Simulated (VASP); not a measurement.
Wanted: the native input for a VASP 6.6.1 run.

* Task: single point
* Functional: r2SCAN
* Potentials or basis: VASP PAW PBE potentials, release 64 (Bi_d, S, Te)
* Cutoff: 520 eV
* k mesh: 5 × 5 × 2, shifted
* Occupations: fermi-dirac, width 0.1 eV
* Spin: no spin polarisation
* Dipole correction: no
* Further INCAR settings: ALGO = Normal; EDIFF = 1e-06; NBANDS = 32

Bi2TeS2:

```
Bi S Te
1.0
     4.28591    0.05392   -0.09755
    -2.09626    3.57073    0.10853
    -2.35389    1.33249    9.44159
Bi S Te
2 2 1
Direct
  0.43106 0.61858 0.18801
  0.62044 0.38279 0.82449
  0.19119 0.77766 0.63338
  0.76885 0.22197 0.36464
  0.97470 0.01743 0.01310
```

The cell was built by a generator and needn't be a form met in nature.

The input as run:

POSCAR

```
Bi2TeS2
1.0
    4.2859052100      0.0539172500     -0.0975503400
   -2.0962589800      3.5707335900      0.1085337100
   -2.3538864000      1.3324885000      9.4415940600
Bi S Te
2 2 1
Direct
    0.4310620000      0.6185820000      0.1880060000
    0.6204400000      0.3827920000      0.8244860000
    0.1911930000      0.7776620000      0.6333840000
    0.7688550000      0.2219710000      0.3646440000
    0.9746970000      0.0174350000      0.0131000000
```

INCAR.step1

```
PREC     = Accurate       # precision mode
ENCUT    = 520            # plane-wave cutoff, eV
ISMEAR   = -1             # smearing method
SIGMA    = 0.1            # smearing width, eV
LREAL    = F              # projectors in reciprocal space
LASPH    = T              # aspherical terms in the spheres
NELM     = 100            # most SCF steps
NBANDS   = 32             # bands
GGA      = PE             # functional
ALGO     = Normal         # electronic algorithm
EDIFF    = 1E-4           # SCF threshold, eV
LWAVE    = T              # write WAVECAR
LCHARG   = F              # write CHGCAR
```

INCAR.step2

```
PREC     = Accurate       # precision mode
ENCUT    = 520            # plane-wave cutoff, eV
EDIFF    = 1E-6           # SCF threshold, eV
ISMEAR   = -1             # smearing method
SIGMA    = 0.1            # smearing width, eV
LREAL    = F              # projectors in reciprocal space
LASPH    = T              # aspherical terms in the spheres
NELM     = 100            # most SCF steps
ALGO     = Normal         # electronic algorithm
ISIF     = 2              # what is computed and relaxed
LWAVE    = F              # write WAVECAR
LCHARG   = F              # write CHGCAR
METAGGA  = R2SCAN         # meta-GGA
LMIXTAU  = T            
NBANDS   = 32             # bands
ISTART   = 1
```

KPOINTS

```
Automatic mesh
0
Gamma
  5 5 2
  0 0 0.5
```

Potentials or basis: VASP PAW PBE potentials, release 64 (Bi_d, S, Te).

Launch:

```bash
$ cat potpaw_PBE.64/Bi_d/POTCAR potpaw_PBE.64/S/POTCAR potpaw_PBE.64/Te/POTCAR > POTCAR
$ cp INCAR.step1 INCAR
$ mpirun -np 1 vasp_std > vasp.out
$ cp INCAR.step2 INCAR
$ mpirun -np 1 vasp_std > vasp.out
```

It gave:

| Property | Result |
| --- | --- |
| Pressure | 4.1 GPa |
| Largest force | 4.980 eV/Å |
| Band gap on the k mesh | 0.69 eV, indirect (least direct gap 0.88 eV) |

Caveat: the PAW data sets were made with another functional, which shifts forces and pressure a little; spin-orbit coupling is left out, which as a rule narrows the gap of such compounds by several tenths of an eV.

Wall time 3.3 min on 1 thread of Intel(R) Xeon(R) Platinum 8559C (Emerald Rapids), with other jobs on the host, peak memory 0.35 GiB.
